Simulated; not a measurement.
Theory: DFT PBE, scalar-relativistic, plane waves, PAW. All cells share a 420 eV cutoff and Γ-centred k meshes spaced at most about 0.3 Å⁻¹ (about 0.25 or finer for metals, 2π included). Cells run with spin keep no moment; the others have no spin polarisation.

These are static total energies at zero pressure.

Two forms of Y2Ta2F were relaxed alike.

1.

```
CELL_PARAMETERS angstrom
3.51370 0.00000 0.00000
-1.75685 3.04296 0.00000
0.00000 0.00000 10.75314
ATOMIC_POSITIONS crystal
Y 0.33333 0.66667 0.72538
Y 0.33333 0.66667 0.27462
Ta 0.66667 0.33333 0.50000
Ta 0.00000 0.00000 0.00000
F 0.66667 0.33333 0.00000
```

2.

```
CELL_PARAMETERS angstrom
-2.94023 2.94023 3.49359
2.94023 -2.94023 3.49359
2.94023 2.94023 -3.49359
ATOMIC_POSITIONS crystal
Y 0.75000 0.25000 0.50000
Y 0.25000 0.75000 0.50000
Ta 0.30278 0.30278 0.00000
Ta 0.69722 0.69722 0.00000
F 0.00000 0.00000 0.00000
```

**Question.** Which would you expect to be lower, and how large is the difference?

**Answer.** Cell 1 is lower, by 181 meV/atom. Cell 1 has space group P-6m2 (No. 187), 23.0 Å³/atom and no gap on its mesh; cell 2 has space group I4/mmm (No. 139), 24.2 Å³/atom and no gap. Counting Ta or Y atoms around F (for each partner element, those within 1.25 times its shortest distance or 1.15 times the sum of covalent radii, where it is the nearest in units of that sum or under 1.3), cell 1 has F 3 and cell 2 has F 2. The denser one is the lower, and pressure would at first widen the difference. Even the lower one lies +0.24 eV/atom against the reference forms of the elements (uncorrected), so neither is stable at this level. In cell 1, Y is surrounded by 3 Ta at 3.16 Å, 6 Y at 3.51 Å, 3 F at 3.58 Å and 3 Ta at 3.58 Å; around Ta on its first site lie 6 Y at 3.16 Å and 6 Ta at 3.51 Å; F has 3 Ta at 2.03 Å, 6 F at 3.51 Å and 6 Y at 3.58 Å; 1 more site not described. In cell 2, Y is surrounded by 4 Ta at 2.96 Å, 4 F at 3.42 Å, 2 Y at 3.49 Å and 4 Y at 4.16 Å; Ta has 1 F at 2.12 Å, 1 Ta at 2.76 Å and 4 Y at 2.96 Å; F has 2 Ta at 2.12 Å and 8 Y at 3.42 Å. Both come from invented guesses.

Spin–orbit coupling, which can matter for Ta, is left out. A magnetic state wasn't ruled out in cells without spin, among them I4/mmm. Cells relaxed within their symmetry can be saddle points.
